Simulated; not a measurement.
The calculation used DFT PBE, scalar-relativistic, plane waves, PAW. All cells share a 420 eV cutoff and Γ-centred k meshes spaced at most about 0.3 Å⁻¹ (about 0.25 or finer for metals, 2π included). No spin polarisation in the final relaxations.

These are static total energies at zero pressure. All come from trial cells, and lower structures may exist.

**Question.** Order these relaxed structures of Al₃H by energy, lowest first, with the energy over the lowest of them.
1.

Space group Pmmn:1 (No. 59). a = 2.869 Å, b = 8.576 Å, c = 4.396 Å, α = 90.00°, β = 90.00°, γ = 90.00°
```tsv
atom	site	symmetry	x	y	z
Al	4e	m..	0.5000	0.3223	0.2590
Al	2b	mm2	0.0000	0.5000	0.8355
H	2a	mm2	0.0000	0.0000	0.4598
```

2.

Space group P6/mmm (No. 191). a = 4.566 Å, b = 4.566 Å, c = 3.388 Å, α = 90.00°, β = 90.00°, γ = 120.00°
| atom | site | symmetry | x | y | z |
| --- | --- | --- | --- | --- | --- |
| Al | 2c | -6m2 | 0.3333 | 0.6667 | 0.0000 |
| Al | 1b | 6/mmm | 0.0000 | 0.0000 | 0.5000 |
| H | 1a | 6/mmm | 0.0000 | 0.0000 | 0.0000 |

3.

Space group P-6m2 (No. 187). a = 2.841 Å, b = 2.841 Å, c = 7.668 Å, α = 90.00°, β = 90.00°, γ = 120.00°
```tsv
atom	site	symmetry	x	y	z
Al	1a	-6m2	0.0000	0.0000	0.0000
Al	2i	3m.	0.6667	0.3333	0.6882
H	1b	-6m2	0.0000	0.0000	0.5000
```

4.

Space group Fm-3m (No. 225). a = 6.169 Å, b = 6.169 Å, c = 6.169 Å, α = 90.00°, β = 90.00°, γ = 90.00°
| atom | site | symmetry | x | y | z |
| --- | --- | --- | --- | --- | --- |
| Al | 4b | m-3m | 0.5000 | 0.0000 | 0.0000 |
| Al | 8c | -43m | 0.2500 | 0.7500 | 0.7500 |
| H | 4a | m-3m | 0.0000 | 0.0000 | 0.0000 |

**Answer.** 1 (0 meV/atom), 3 (60 meV/atom), 2 (228 meV/atom), 4 (255 meV/atom). Forms: 1 Pmmn; 3 P-6m2; 2 P6/mmm; 4 BiF3 (D0_3) type, Fm-3m. Counting Al atoms around H (those within 1.25 times the shortest such distance or 1.15 times the sum of covalent radii; a plus sign parts nearer from farther groups; the shortest distance is added where it is long for a bond): cell 1 has H 4; cell 3 has H 6 from 2.2 Å; cell 2 has H 2; cell 4 has H 8+6 from 2.7 Å. Even the lowest lies +0.16 eV/atom against the elements.

With hydrogen, zero-point motion can shift such differences by 10 meV/atom or more. Cells relaxed within their symmetry can be saddle points. The Pmmn cell of Al3H came from shaking the P6/mmm one. Some candidate types were left out of the draw beforehand, so a known form may be missing.

Run times: 4 of the runs behind this (PBE cell relaxation; inputs of 4 to 8 atoms) took 9.2 s to 3.2 min of wall time each, on one thread of Arm Neoverse V2. Launch command: `dft run input.yaml --threads 1 --pin off --max-ram 2560MiB --backend cpu --events-out ev --progress --plain --runs-dir out`. The hosts were shared, so the times are rough. The program was a development build.
